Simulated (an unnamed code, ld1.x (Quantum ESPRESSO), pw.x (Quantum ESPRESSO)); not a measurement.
**Rh: does the TM potential hold in the solid?**

| Item | Value |
| --- | --- |
| Element | rhodium |
| Generator | ld1.x (Quantum ESPRESSO) 7.5 |
| Type | norm-conserving Troullier–Martins (Kleinman–Bylander form) |
| Functional | PBE |
| Relativity | scalar-relativistic |
| Frozen core | [Kr] |
| Valence charge | 9 |
| Reference configuration | 4d8 5s0 5p0 (charge +1) |
| Partial waves | 5p (bound, empty): rc 3.55 bohr; 4d (bound): rc 1.50 bohr; 5s (bound, empty): rc 2.50 bohr |
| Local potential | the s channel |
| Core correction | Bessel-smoothed model core inside 0.80 bohr |

Atomic tests: cutoffs needed: 60 Ry and 70 Ry (the cutoffs (Ry, on a coarse ladder) from which the occupation-weighted sum of valence levels, in a spherical-Bessel basis at the reference potential, stays within 10 and 1 mRy of its value at 400 Ry); ghost test: no extra level below or beside the all-electron valence levels (p, d, s, f tested) (spherical-Bessel basis up to 400 Ry, 20 bohr box); largest excitation error: -2085 meV (all-electron minus pseudo) for 4d5 5s0 5p0, out of 7 test configurations.

Crystal test: diamond Rh in pw.x 7.5, no spin, 8³ k-points, Fermi–Dirac smearing 0.01 Ry, cutoffs 85/340 Ry. The reference is all-electron LAPW (unnamed code) with the same functional, mesh and smearing; V0 and B0 come from Birch–Murnaghan fits to the pressures at five volumes. Errors are pseudo minus all-electron; Δ is the rms difference of the E(V) curves that follow from these fits, minima aligned, over ±6 % about the mean V0. Mesh and smearing are coarse, so the numbers serve the comparison and aren't converged zero-temperature values; the lattice is a test structure that the element need not adopt.

```
V (Å³/atom)  P all-electron (GPa)  P pseudo (GPa)
     19.937                  7.84           19.04
     20.461                  3.80           13.99
     20.986                  0.34            9.58
     21.511                 -2.63            5.81
     22.035                 -5.17            2.55
```

All-electron: a0 = 5.521 Å (V0 = 21.04 Å³/atom), B0 = 126.3 GPa.

Pseudopotential: mean pressure error (GPa): +9.36. The pressure does not cross zero within the volumes sampled, so no fit is given. The largest radius (3.55 bohr) exceeds half the bond length (2.26 bohr), so the spheres overlap, which is one possible source of error among others. This is a poor potential for the solid.

At the middle volume, how do free energy and pressure move when the wave cutoff is lowered (ecutrho kept at four times it)?

```json
{"cutoff (Ry)": "38", "shift of F (meV/atom)": "+4377.6", "shift of P (GPa)": "-129.34"}
{"cutoff (Ry)": "51", "shift of F (meV/atom)": "+503.8", "shift of P (GPa)": "-24.83"}
{"cutoff (Ry)": "68", "shift of F (meV/atom)": "+8.9", "shift of P (GPa)": "-0.38"}
```

The run at the middle volume (29 k-points, 9 iterations) took about 30 s on one core of a shared host (Neoverse-V1, 32 threads, 247 GiB, load 29).
